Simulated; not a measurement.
Theory: DFT PBE, scalar-relativistic, plane waves, PAW. All cells share a 420 eV cutoff and Γ-centred k meshes spaced at most about 0.3 Å⁻¹ (2π included). No spin polarisation.

All energies are static (0 K, no zero-point motion).

Two forms of SiGe₃O₈ were relaxed alike.

A.

```cif
data_structure
_symmetry_space_group_name_H-M 'P1'
_symmetry_Int_Tables_number 1
_cell_length_a 5.4199
_cell_length_b 5.9636
_cell_length_c 6.6225
_cell_angle_alpha 70.264
_cell_angle_beta 89.940
_cell_angle_gamma 80.005
_cell_volume 198.04
loop_
_atom_site_label
_atom_site_type_symbol
_atom_site_symmetry_multiplicity
_atom_site_Wyckoff_symbol
_atom_site_fract_x
_atom_site_fract_y
_atom_site_fract_z
_atom_site_occupancy
Si1 Si 1 a 0.68891 0.73980 0.95283 1
Ge1 Ge 1 a 0.15002 0.89966 0.65817 1
Ge2 Ge 1 a 0.05729 0.30607 0.19702 1
Ge3 Ge 1 a 0.30786 0.75872 0.25498 1
O1 O 1 a 0.91971 0.87125 0.84485 1
O2 O 1 a 0.78758 0.44490 0.01835 1
O3 O 1 a 0.44812 0.86654 0.78076 1
O4 O 1 a 0.16993 0.06382 0.10670 1
O5 O 1 a 0.02603 0.19393 0.47809 1
O6 O 1 a 0.25877 0.52165 0.16276 1
O7 O 1 a 0.62582 0.77658 0.18671 1
O8 O 1 a 0.21257 0.68456 0.52240 1
```

B.

```cif
data_structure
_symmetry_space_group_name_H-M 'P3m1'
_symmetry_Int_Tables_number 156
_cell_length_a 5.5572
_cell_length_b 5.5572
_cell_length_c 9.1020
_cell_angle_alpha 90.000
_cell_angle_beta 90.000
_cell_angle_gamma 120.000
_cell_volume 243.43
loop_
_atom_site_label
_atom_site_type_symbol
_atom_site_symmetry_multiplicity
_atom_site_Wyckoff_symbol
_atom_site_fract_x
_atom_site_fract_y
_atom_site_fract_z
_atom_site_occupancy
Si1 Si 1 a 0.00000 0.00000 0.93838 1
Ge1 Ge 1 c 0.66667 0.33333 0.05403 1
Ge2 Ge 1 a 0.00000 0.00000 0.57055 1
Ge3 Ge 1 c 0.66667 0.33333 0.43478 1
O1 O 1 c 0.66667 0.33333 0.24466 1
O2 O 1 a 0.00000 0.00000 0.76071 1
O3 O 3 d 0.83944 0.67888 0.99533 1
O4 O 3 d 0.83304 0.16696 0.50363 1
```

Question: Which would you expect to be lower, and how large is the difference?

Answer: They are level within the accuracy (under 1 meV/atom apart). A has space group P1 (No. 1), 16.5 Å³/atom and a gap of 3.23 eV on its mesh; B has space group P3m1 (No. 156), 20.3 Å³/atom and a gap of 3.13 eV. In A, around Si lie 4 O at 1.63–1.66 Å; Ge on its first site has 4 O at 1.74–1.79 Å; O on its first site has 1 Si at 1.63 Å and 1 Ge at 1.74 Å; 9 more sites not described. In B, Si is surrounded by 4 O at 1.62–1.63 Å; around Ge on its first site lie 4 O at 1.74–1.75 Å; O on a site of symmetry 3m is surrounded by 2 Ge at 1.73–1.74 Å; 5 more sites not described. Both come from invented guesses. The lowest form computed isn't among them: it has space group P-4 (No. 81), 16.3 Å³/atom and lies 106 meV/atom below the best shown.

Kohn–Sham gaps at this level usually fall short of measured ones. Cells relaxed within their symmetry can be saddle points. Some candidate types were left out of the draw beforehand, so a known form may be missing.
